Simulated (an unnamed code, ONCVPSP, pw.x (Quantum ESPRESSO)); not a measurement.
**hydrogen: does the ONCV potential hold in the solid?**

H, optimised norm-conserving Vanderbilt (ONCV), made with ONCVPSP 4.0.1 (PBE, scalar-relativistic). Core none, reference 1s1. Waves: 1s: rc 0.75 bohr, ncon 3, nbas 7, qcut 8.4 1/bohr, 2 projectors, debl 1.6 Ha; p scattering state at 0.04 Ha: rc 0.65 bohr, ncon 4, nbas 8, qcut 13 1/bohr, 1 projector. Local part: polynomial inside 0.60 bohr (lpopt 5, dvloc0 1 Ha). Core correction: none.

Crystal test: fcc H in pw.x 7.5, no spin, 18³ k-points, Fermi–Dirac smearing 0.01 Ry, cutoffs 85/340 Ry. The reference is all-electron LAPW (unnamed code) with the same functional, mesh and smearing; V0 and B0 come from Birch–Murnaghan fits to the pressures at five volumes. Errors are pseudo minus all-electron; Δ is the rms difference of the E(V) curves that follow from these fits, minima aligned, over ±6 % about the mean V0. Mesh and smearing are coarse, so the numbers serve the comparison and aren't converged zero-temperature values; the lattice is a test structure that the element need not adopt.

All-electron: a0 = 2.282 Å (V0 = 2.97 Å³/atom), B0 = 107.9 GPa.

Problem. How far does the potential miss the all-electron equation of state?

Solution. mean pressure error (GPa): -0.83; a0 (Å): 2.276; a0 error (%): -0.26; B0 error (%): +0.8; Δ (meV/atom): 0.5.

```csv
V (Å³/atom),P all-electron (GPa),P pseudo (GPa)
2.826,5.78,4.85
2.901,2.63,1.75
2.975,-0.20,-1.03
3.049,-2.74,-3.53
3.124,-5.03,-5.78
```

Problem. At the middle volume, how do free energy and pressure move when the wave cutoff is lowered (ecutrho kept at four times it)?

Solution.

| cutoff (Ry) | shift of F (meV/atom) | shift of P (GPa) |
| --- | --- | --- |
| 38 | +46.9 | -4.85 |
| 51 | +13.4 | -2.16 |
| 68 | +2.0 | -0.58 |

Input at the middle volume:

```
&control
  calculation='scf', prefix='x', pseudo_dir='./', outdir='./tmp', tstress=.true., disk_io='low'
/
&system
  ibrav=0, nat=1, ntyp=1, ecutwfc=85, ecutrho=340, nbnd=7,
  occupations='smearing', smearing='fd', degauss=0.01
/
&electrons
  conv_thr=1e-09, mixing_beta=0.4, electron_maxstep=70
/
ATOMIC_SPECIES
H 1.0 H.UPF
CELL_PARAMETERS angstrom
  0.00000000 1.14152561 1.14152561
  1.14152561 0.00000000 1.14152561
  1.14152561 1.14152561 0.00000000
ATOMIC_POSITIONS crystal
H 0.0000 0.0000 0.0000
K_POINTS automatic
18 18 18 0 0 0
```

```bash
pw.x < H.scf.in > H.scf.out
```

Lines of the output:

```
Message from routine setup:
     using ibrav=0 with symmetry is DISCOURAGED, use correct ibrav instead
     lattice parameter (alat)  =       3.0507  a.u.
     unit-cell volume          =      20.0763 (a.u.)^3
     number of electrons       =         1.00
     number of Kohn-Sham states=            7
     kinetic-energy cutoff     =      85.0000  Ry
     charge density cutoff     =     340.0000  Ry
     scf convergence threshold =      1.0E-09
     Exchange-correlation= PBE
     number of k points=   195  Fermi-Dirac smearing, width (Ry)=  0.0100
     iteration #  1     ecut=    85.00 Ry     beta= 0.40
     total energy              =      -1.07679890 Ry
     estimated scf accuracy    <       0.00000446 Ry
     iteration #  2     ecut=    85.00 Ry     beta= 0.40
     total energy              =      -1.07680292 Ry
     estimated scf accuracy    <       0.00000169 Ry
     iteration #  3     ecut=    85.00 Ry     beta= 0.40
     the Fermi energy is     3.7797 ev
!    total energy              =      -1.07680309 Ry
     estimated scf accuracy    <          3.2E-10 Ry
     smearing contrib. (-TS)   =      -0.00045520 Ry
     The total energy is F=E-TS. E is the sum of the following terms:
     one-electron contribution =       0.63452662 Ry
     hartree contribution      =       0.01857387 Ry
     xc contribution           =      -0.66674575 Ry
     ewald contribution        =      -1.06270263 Ry
     convergence has been achieved in   3 iterations
          total   stress  (Ry/bohr**3)                   (kbar)     P=      -10.30
```

The run at the middle volume (195 k-points, 3 iterations) took about 4.7 s on one core of a shared host (Intel(R) Xeon(R) Processor @ 2.60GHz, 24 threads, 32 GiB, load 20).
